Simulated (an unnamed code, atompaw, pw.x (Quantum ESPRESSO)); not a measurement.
fluorine (F): does the PAW (atompaw) potential hold in the solid?

```json
{"Element": "F (Z = 9)", "Generator": "atompaw 4.2.0.5", "Type": "PAW", "Functional": "LDA (PW92)", "Relativity": "scalar-relativistic", "Frozen core": "[He]", "Valence charge": "7", "Reference configuration": "2s2 2p5", "Partial waves": "2s (bound): rc 1.60 bohr; 2s channel at -1.85 Ry: rc 1.60 bohr; 2p (bound): rc 1.60 bohr; 2p channel at 3.25 Ry: rc 1.60 bohr", "Local potential": "vpsmatchnc scheme with l = 2 at 1 Ry, radius 1.20 bohr", "Core correction": "smooth core density matched at 1.20 bohr", "Augmentation charge": "besselshape compensation charge, radius 1.25 bohr; PAW radius 1.60 bohr; waves and projectors: custom polynom2 7 10 vanderbiltortho"}
```

Atomic tests: cutoffs needed: 25 Ry and 35 Ry (the cutoffs (Ry, on a coarse ladder) from which the occupation-weighted sum of valence levels, in a spherical-Bessel basis at the reference potential, stays within 10 and 1 mRy of its value at 400 Ry); ghost test: no extra level below or beside the all-electron valence levels (s, p, d, f tested) (spherical-Bessel basis up to 400 Ry, 20 bohr box); lowest eigenvalue of the overlap operator: 0.86 (p channel).

Crystal test: bcc F in pw.x 7.5, no spin, 18³ k-points, Fermi–Dirac smearing 0.01 Ry, cutoffs 45/450 Ry. The reference is all-electron LAPW (unnamed code) with the same functional, mesh and smearing; V0 and B0 come from Birch–Murnaghan fits to the pressures at five volumes. Errors are pseudo minus all-electron; Δ is the rms difference of the E(V) curves that follow from these fits, minima aligned, over ±6 % about the mean V0. Mesh and smearing are coarse, so the numbers serve the comparison and aren't converged zero-temperature values; the lattice is a test structure that the element need not adopt.

All-electron: a0 = 2.571 Å (V0 = 8.50 Å³/atom), B0 = 97.3 GPa.

Question: How far does the potential miss the all-electron equation of state?

Answer: mean pressure error (GPa): -0.03; a0 (Å): 2.571; a0 error (%): -0.00; B0 error (%): -0.2; Δ (meV/atom): 0.0.

```csv
V (Å³/atom),P all-electron (GPa),P pseudo (GPa)
8.089,5.46,5.39
8.302,2.41,2.40
8.515,-0.20,-0.22
8.728,-2.43,-2.45
8.941,-4.32,-4.35
```

Question: At the middle volume, how do free energy and pressure move when the wave cutoff is lowered (ecutrho held at 450 Ry)?

Answer:

```tsv
cutoff (Ry)	shift of F (meV/atom)	shift of P (GPa)
20	+201.3	-29.40
27	+7.0	-0.06
36	+1.8	-0.20
```

The run at the middle volume (195 k-points, 6 iterations) took about 3.8 s on one core of a shared host (AMD EPYC 9R45 96-Core Processor, 96 threads, 376 GiB, load 19).
